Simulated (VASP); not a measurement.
Runs of VASP 6.6.1 on LaAs. All rows change the cell; the cell of one of them follows. It takes space group I-4m2 (No. 119, tetragonal). The conventional cell has a = 4.809 Å, b = 4.809 Å, c = 7.193 Å, α = 90.00°, β = 90.00°, γ = 90.00°. Around La (site symmetry -4m2) lie 4 As at 3.00 Å. As (site symmetry -4m2) has 4 La at 3.00 Å as nearest neighbours. The cell was built by a generator and needn't be a form met in nature.

```tsv
level	cell	k mesh	smearing	exchange at q = 0	grid for exact exchange (PRECFOCK)	screening parameter	gap on the mesh (eV)	pressure (GPa)
r2SCAN	uniaxial_z strain +5.8%	6 × 6 × 6	gaussian 0.01 eV	-	-	-	1.63	-2.4
HSE06	uniaxial_z strain +5.8%	4 × 4 × 4	gaussian 0.01 eV	truncated	Normal	0.2079 1/A	1.97	(a)
r2SCAN	uniaxial_x strain +1.4%	6 × 6 × 6	gaussian 0.01 eV	-	-	-	1.69	-0.7
PBE	shear_111 strain +1.9%	6 × 6 × 6	fermi-dirac 0.02 eV	-	-	-	1.47	(b)
```

Alike in all rows: task single point; potentials or basis VASP PAW PBE potentials, release 64 (La, As); no spin polarisation; cutoff (eV) 520.

Task: Estimate the missing entries.

Result: (a) -2.5; (b) -0.6.

Caveats: spin-orbit coupling is left out, which moves the levels of the heavy elements; the PAW data sets were made with another functional, which shifts forces and pressure a little (some runs).

A k mesh can miss the band edges, and the runs leave out spin-orbit coupling on As, La.

Wall time of the runs with 2 atoms in the input: PBE single point, 36 s; r2SCAN single point (2 runs), 2 to 2.5 min each; HSE06 single point, 14 min. They ran on one MPI rank of Intel Xeon Platinum 8375C (Ice Lake). Launch command: `mpirun -np 1 vasp_std > vasp.out`. This isn't a like-for-like benchmark. The hosts were shared with other jobs, which can slow a run.
